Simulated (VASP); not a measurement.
The system is CeN.

```
Ce N
1.0
     0.00000    2.50550    2.50550
     2.50550    0.00000    2.50550
     2.50550    2.50550    0.00000
Ce N
1 1
Direct
  0.50000 0.50000 0.50000
  0.00000 0.00000 0.00000
```

The cell was built by a generator and isn't the measured one.

* Program: VASP 6.6.1
* Task: relaxation of cell and atoms
* Functional: LDA
* Potentials or basis: VASP PAW LDA potentials, release 64 (Ce, N)
* Cutoff: 600 eV
* k mesh: 7 × 7 × 7
* Occupations: fermi-dirac, width 0.05 eV
* Spin: collinear spin, ferromagnetic start
* Starting moments: [1.0, 0.0] μB
* Hubbard terms: Ce f U = 4 eV

At the start: pressure -3.6 GPa; volume 15.73 Å³/atom.

Problem. Where does the relaxation end?

Solution. Over 3 steps the energy falls by 3.6 meV/atom and the volume is 15.41 Å³/atom (-2.0 %); space group Fm-3m (No. 225, to 0.05 Å); moment 0.00 μB per cell.

Step by step:
```csv
step,energy change (eV),largest force (eV/Å),pressure (GPa),volume (Å³)
1,0.0000,0.0000,-3.56,31.46
2,0.0099,0.0000,6.05,29.89
3,-0.0072,0.0000,-0.03,30.83
```

Final structure:
```yaml
crystal:
  lattice:
    - [0.00000, 2.48871, 2.48871]
    - [2.48871, 0.00000, 2.48871]
    - [2.48871, 2.48871, 0.00000]
  atoms:
    - { symbol: Ce, position: [0.50000, 0.50000, 0.50000] }
    - { symbol: N, position: [0.00000, 0.00000, 0.00000] }
```

Caveat: the magnetic or orbital state may not be the lowest.

Cost: the LDA+U cell relaxation behind this (2 atoms in its input) took 53 s on one MPI rank of Intel Xeon 6975P-C (Granite Rapids). Launch command: `mpirun -np 1 vasp_std > vasp.out`. The host was shared, so the time is rough.
